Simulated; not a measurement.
Level of theory: DFT PBE, scalar-relativistic, plane waves, PAW. All cells share a 420 eV cutoff and Γ-centred k meshes spaced about 0.3 Å⁻¹ or finer (0.25 for metals, 2π included). Collinear spin where magnetic atoms keep a moment.

Temperature and zero-point effects are left out.

Compare these two cells of IrBr2F, each relaxed at this level.

1. (ferromagnetic moments up to 0.7 μB)

```cif
data_structure
_symmetry_space_group_name_H-M 'P4/mmm'
_symmetry_Int_Tables_number 123
_cell_length_a 5.0913
_cell_length_b 5.0913
_cell_length_c 4.0903
_cell_angle_alpha 90.000
_cell_angle_beta 90.000
_cell_angle_gamma 90.000
_cell_volume 106.03
loop_
_atom_site_label
_atom_site_type_symbol
_atom_site_symmetry_multiplicity
_atom_site_Wyckoff_symbol
_atom_site_fract_x
_atom_site_fract_y
_atom_site_fract_z
_atom_site_occupancy
Ir1 Ir 1 b 0.00000 0.00000 0.50000 1
Br1 Br 2 e 0.00000 0.50000 0.50000 1
F1 F 1 a 0.00000 0.00000 0.00000 1
```

2. (ferromagnetic moments up to 0.2 μB)

```cif
data_structure
_symmetry_space_group_name_H-M 'P4/nmm:1'
_symmetry_Int_Tables_number 129
_cell_length_a 5.1049
_cell_length_b 5.1049
_cell_length_c 7.4994
_cell_angle_alpha 90.000
_cell_angle_beta 90.000
_cell_angle_gamma 90.000
_cell_volume 195.44
loop_
_atom_site_label
_atom_site_type_symbol
_atom_site_symmetry_multiplicity
_atom_site_Wyckoff_symbol
_atom_site_fract_x
_atom_site_fract_y
_atom_site_fract_z
_atom_site_occupancy
Ir1 Ir 2 c 0.00000 0.50000 0.93174 1
Br1 Br 2 a 0.00000 0.00000 0.00000 1
Br2 Br 2 c 0.00000 0.50000 0.61681 1
F1 F 2 c 0.00000 0.50000 0.19939 1
```

Question: Which would you expect to be lower, and how large is the difference?

Answer: Cell 2 is lower, by 67 meV/atom. Cell 1 has space group P4/mmm (No. 123), 26.5 Å³/atom and no gap on its mesh; cell 2 has space group P4/nmm (No. 129), 24.4 Å³/atom and no gap. In cell 1, Ir is surrounded by 2 F at 2.05 Å and 4 Br at 2.55 Å; around Br lie 2 Ir at 2.55 Å; F has 2 Ir at 2.05 Å. In cell 2, Ir is surrounded by 1 F at 2.01 Å, 1 Br at 2.36 Å and 4 Br at 2.60 Å; Br on a site of symmetry -4m2 is surrounded by 4 Ir at 2.60 Å and 4 F at 2.96 Å; F has 1 Ir at 2.01 Å and 5 Br at 2.96–3.13 Å; 1 more site not described. Both come from trial cells of a structure search.

Weakly bound directions are ill-defined at this level, which has no dispersion term (P4/nmm), and this can change margins and order among such cells. Spin–orbit coupling, which can matter for Ir, is left out. The magnetic state reached may not be the lowest. Cells relaxed within their symmetry can be saddle points. Some structure types and database cells were kept out of the candidates from the start, so a known form may be missing.

Wall-clock times, where recorded: PBE cell relaxation (2 runs, 4 to 8 atoms), 47 s to 2.1 min each on one thread; PBE phonon run, 1.9 min on 3 threads. They ran on AMD EPYC 9R45 (Zen 5). Launch command of the longest: `dft run input.yaml --threads 1 --pin off --max-ram 2560MiB --backend cpu --events-out ev --progress --plain --runs-dir out`. Each time covers all that its run computed. The hosts were shared, so the times are rough. The program was a development build.
